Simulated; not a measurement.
An input:

```yaml
crystal:
  lattice:
    - [0.0, 1.5495404144, 1.5495404144]
    - [1.5495404144, 0.0, 1.5495404144]
    - [1.5495404144, 1.5495404144, 0.0]
  atoms:
    - { symbol: C, position: [0.0, 0.0, 0.0] }
hamiltonian:
  xc: revpbe
  pseudopotentials:
    kind: paw
    paw:
      C: "pseudopotentials/C.paw"
basis:
  ecutwfc: 420
  fft_grid_basis: typed
kpoints:
  mp_grid: { grid: [20, 20, 20], shift: [0, 0, 0] }
magnetization:
  spin_polarized: false
scf:
  occupations: { method: fermi_dirac, width: 0.1 }
  lower_state_search: "off"
output:
  stress: true
```

and its output:

```
Engine: dft, aarch64-unknown-linux-gnu
Pseudopotentials: kind: paw
Pseudopotential: C, paw, valence charge 4, recommended cutoff 420 eV (normal) 
Functional definition: revPBE
  parameter kappa = 1.245
  parameter beta = 0.06672455060314922
  exchange = pbe_x(kappa = kappa, mu = beta*pi^2/3)
  correlation = pbe_c(beta = beta)
Crystal: 1 atoms, lattice volume = 7.441 Å³
Basis set: ecut = 420 eV, 137 PW (Γ)
Bands: 6, of which v1, the nominal top of the filled ones, is band 2 counted from 1 (1 counted from 0)
Symmetry: 48 space group operations
Space group: Fm-3m (ITA 225), of the structure as read, at distance tolerance 2.0e-5 Å
k-points: 256 of 8000
Non-local potential: C, projectors of the file, l = 0: 2, l = 1: 2, l = 2: 1
PAW form: soft (Blöchl's): semilocal exchange-correlation on the pseudo side does not see the compensation charge
PAW frozen core: C, regenerated for the run's functional, and the local potential with it (the file was generated under x = pbe(κ = 0.804, μ = 0.2195149727645171), c = pbe(β = 0.06672455060314922))
PAW one-centre angular grid: C, 110 points (default); XC on 64 Gauss nodes
Initial density: superposition of atomic densities (neutral atoms: chi_scale 0, normalization atom), corrected by the library's trained network
Initial wavefunctions: pseudopotential atomic-orbital guess
Functional: x = revpbe(κ = 1.245, μ = 0.2195149727645171), c = pbe(β = 0.06672455060314922)
SCF iter   1: F=—  HF=-247.341478 eV  |F-HF|=—  |Δ(HF+E_count)|=         —  Δρ=3.54e-3  dr2=2.14e-4  ethr=1.77e-3  ⟨swp⟩=4.9  Hψ=11816  notcnv=0
SCF iter   2: F=—  HF=-247.341431 eV  |F-HF|=—  |Δ(HF+E_count)|=   4.74e-5  Δρ=2.04e-3  dr2=1.00e-4  ethr=5.35e-6  ⟨swp⟩=1.2  Hψ=3642  notcnv=0
SCF iter   3: F=—  HF=-247.341500 eV  |F-HF|=—  |Δ(HF+E_count)|=   6.90e-5  Δρ=9.09e-4  dr2=3.94e-5  ethr=2.51e-6  ⟨swp⟩=2.0  Hψ=1999  notcnv=0
SCF iter   4: F=—  HF=-247.341486 eV  |F-HF|=—  |Δ(HF+E_count)|=   1.35e-5  Δρ=3.18e-4  dr2=4.91e-6  ethr=9.86e-7  ⟨swp⟩=1.0  Hψ=1510  notcnv=0
iter 5 did not close the SCF: its close was put off for the readings that it lacked (scf_convergence_deferred on its scf_iter line)
SCF iter   5: F=-247.341484 eV  HF=-247.341484 eV  |F-HF|=9.28e-10  |Δ(HF+E_count)|=   1.73e-6  Δρ=9.31e-6  dr2=3.88e-9  ethr=1.23e-7  ⟨swp⟩=2.0  Hψ=1990  notcnv=0
SCF iter   6: F=-247.341484 eV  HF=-247.341484 eV  |F-HF|=6.76e-11  |Δ(HF+E_count)|=  4.94e-10  Δρ=1.81e-6  dr2=1.59e-10  ethr=9.69e-11  ⟨swp⟩=1.0  Hψ=4301  notcnv=0
SCF 1 converged in 6 iterations: F = -247.341484 eV  dr2 = 1.59e-10
SCF converged after 6 iterations
Free energy (F): -247.341484 eV
Harris-Foulkes:  -247.341484 eV  (|F-HF|=6.76e-11)
Internal energy: -247.328851 eV  (E = F + TS)
E sigma→0 (E₀):  -247.335168 eV
Entropy (-TS):   -0.012633 eV (-12.633 meV/atom)
Fermi energy:    10.143120 eV
--- Per-component energies (eV) ---
  E_band       = 12.364865
  E_kinetic    = 76.644326
  E_local      = -43.657276  (includes V_loc(G=0)·N_el)
  E_nonlocal   = 28.376621
  E_hartree    = 5.737597
  E_xc         = -46.007685
  E_vxc        = -56.815964  (∫ρ·V_xc dr)
  E_paw        = -97.985040  (= ΣΔE_a)
  E_vpaw       = -3.658089  (= ΣTr[D̂ρ^β])
  E_aug_tail   = 0.000000  (compensation charges beyond the density's cutoff)
  E_ewald      = -170.425728
  E_core_change = -0.011667  (= ΣΔE_core)
  E_smearing   = -0.012633  (= −TS)
  E_closure    = 0.000000  (closes the sum)
  Σ components = -247.341484   (vs F -247.341484, Δ=0.00e0)
--- Stress (GPa, compression-positive) ---
       -0.134480      -0.000000       0.000000
       -0.000000      -0.134480       0.000000
        0.000000       0.000000      -0.134480
  P = ⅓ Tr σ = -0.1345 GPa (-1.345 kbar)
```

Timing: the revPBE equation of state behind this needed 0.48 s of wall time on 2 threads of Arm Neoverse V2. The host was shared, so the time is rough. The program was a development build.
